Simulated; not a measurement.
Level of theory: DFT PBE, scalar-relativistic, plane waves, PAW. Settings: cutoff 420 eV, Γ-centred meshes spaced at most about 0.3 Å⁻¹ (2π included), Gaussian smearing. No spin polarisation in the final relaxations.

Formation energies are uncorrected and refer to the elements' standard structures at the same level (N₂ as a molecule).

A relaxed structure of Al3In2N5 has 12.60 Å³/atom, −0.696 eV/atom against the elements, a gap of 1.35 eV on its mesh:

```xyz
10
Lattice="-1.6417 1.6417 11.6847 1.6417 -1.6417 11.6847 1.6417 1.6417 -11.6847" Properties=species:S:1:pos:R:3 pbc="T T T"
Al    0.0000    0.0000   16.4974
Al    0.0000    0.0000    6.8719
Al    0.0000    0.0000   11.6847
In    0.0000    0.0000   20.9609
In    0.0000    0.0000    2.4084
N     1.6417    0.0000    5.8423
N     0.0000    1.6417    7.8791
N     1.6417    0.0000   10.6750
N     1.6417    0.0000    1.0096
N     0.0000    1.6417    3.8056
```

Task: As takes the place of N on the same sites, and the cell is relaxed. What changes?

Result: Al3In2As5 has a = 4.171 Å, c = 29.584 Å: 25.73 Å³/atom, −0.374 eV/atom against the elements, a gap of 0.68 eV on its mesh. The volume per atom changes by +104.3 % and the formation energy by +0.322 eV/atom (from unrounded values). The gap narrows by 0.67 eV. Covalent radii: N 0.71 Å, As 1.19 Å; electronegativities 3.04 and 2.18. The cell follows the size of the atom. Al on a site of symmetry 2mm is surrounded by 4 As at 2.49–2.51 Å; Al on a site of symmetry -4m2 is surrounded by 4 As at 2.50 Å; In has 4 As at 2.65 Å; As on a site of symmetry 2mm has 2 Al at 2.49 Å and 2 In at 2.65 Å; 2 more sites not described.

```cif
data_structure
_symmetry_space_group_name_H-M 'I-4m2'
_symmetry_Int_Tables_number 119
_cell_length_a 4.1707
_cell_length_b 4.1707
_cell_length_c 29.5839
_cell_angle_alpha 90.000
_cell_angle_beta 90.000
_cell_angle_gamma 90.000
_cell_volume 514.60
loop_
_atom_site_label
_atom_site_type_symbol
_atom_site_symmetry_multiplicity
_atom_site_Wyckoff_symbol
_atom_site_fract_x
_atom_site_fract_y
_atom_site_fract_z
_atom_site_occupancy
Al1 Al 4 f 0.50000 0.00000 0.04711 1
Al2 Al 2 d 0.50000 0.00000 0.25000 1
In1 In 4 f 0.00000 0.50000 0.35148 1
As1 As 4 e 0.50000 0.50000 0.09341 1
As2 As 2 a 0.00000 0.00000 0.00000 1
As3 As 4 e 0.50000 0.50000 0.29635 1
```

The two cells were relaxed from separate starts that ended on the same group and sites; neither need be the stable form of its compound. Kohn–Sham gaps at this level usually fall short of measured ones. The reference form of As is held partly by dispersion forces, which this level lacks. Cells relaxed within their symmetry can be saddle points.

Replacing N with As expands the lattice almost uniformly while keeping the tetrahedral, zinc-blende-like network and its layered cation order, so the doubled volume reflects longer bonds rather than a more open framework. In the arsenide, the difference between Al–As at 2.49–2.51 Å and In–As at 2.65 Å shows that each cation largely keeps its own bond length, with layer spacings and bond angles taking up the mismatch within a shared basal plane.

The less negative formation energy fits the weaker, less polar bonds formed by the larger and more diffuse As 4p orbitals. The nitride keeps its advantage even though its formation must pay for breaking the very strong N₂ bond. The narrower gap probably comes mainly from the As 4p valence states lying higher than those of N 2p, together with a smaller bonding–antibonding splitting. Formation energies against the elements do not show whether either ordered compound resists separation into its Al and In binaries.

Of two of the runs behind this (PBE cell relaxation; inputs of 10 atoms), the shorter took 52 s of wall time and the longer 2.3 min, on 4 threads of Intel Xeon 6975P-C (Granite Rapids) or Intel Xeon Platinum 8259CL (Skylake/Cascade Lake). Launch command: `dft run input.yaml --threads 4 --pin off --max-ram 8192MiB --backend cpu --events-out ev --progress --plain --runs-dir out`. The hosts were shared, and the program was a development build.
